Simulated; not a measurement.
Computed with DFT PBE, scalar-relativistic, plane waves, PAW. All cells share a 420 eV cutoff and Γ-centred k meshes spaced at most about 0.3 Å⁻¹ (about 0.25 or finer for metals, 2π included). No spin polarisation.

All energies are static (0 K, no zero-point motion).

Question: Order these relaxed structures of Cs3Pt by energy, lowest first, with the energy over the lowest of them.
A.

```xyz
4
Lattice="5.6979 0.0000 0.0000 0.0000 5.6979 0.0000 0.0000 0.0000 5.6979" Properties=species:S:1:pos:R:3 pbc="T T T"
Cs    0.0000    0.0000    2.8490
Cs    0.0000    2.8490    0.0000
Cs    2.8490    0.0000    0.0000
Pt    2.8490    2.8490    2.8490
```

B.

```xyz
4
Lattice="-3.7475 3.7475 3.7475 3.7475 -3.7475 3.7475 3.7475 3.7475 -3.7475" Properties=species:S:1:pos:R:3 pbc="T T T"
Cs    3.7475    0.0000    0.0000
Cs    0.0000    3.7475    0.0000
Cs    0.0000    0.0000    3.7475
Pt    0.0000    0.0000    0.0000
```

C.

```xyz
4
Lattice="6.3695 0.0000 0.0000 -3.1848 5.5162 0.0000 0.0000 0.0000 6.9723" Properties=species:S:1:pos:R:3 pbc="T T T"
Cs    0.0000    0.0000    3.4862
Cs    0.0000    3.6774    0.0000
Cs    3.1848    1.8387    0.0000
Pt    0.0000    0.0000    0.0000
```

Answer: C (0 meV/atom), A (148 meV/atom), B (332 meV/atom). Forms: C Li3N type, P6/mmm; A Cu3Au (L1_2) type, Pm-3m; B Im-3m. Counting all near atoms (those within 1.25 times the shortest distance at each site; a slash parts the counts of unlike sites): C has Cs 2/6, Pt 8; A has Cs 12, Pt 12; B has Cs 6, Pt 6. Origin: A, reached from a Materials Project cell; B and C, invented. The lowest form computed isn't among them: it has the AlF3 type, space group R-3c (No. 167), 68.7 Å³/atom and lies 48 meV/atom below the best shown. Even the lowest of the cells shown lies +0.06 eV/atom against the elements.

Spin–orbit coupling, which can matter for Pt, is left out. Cells relaxed within their symmetry can be saddle points. Some types were kept out of the candidates beforehand, so the set may lack a known form.
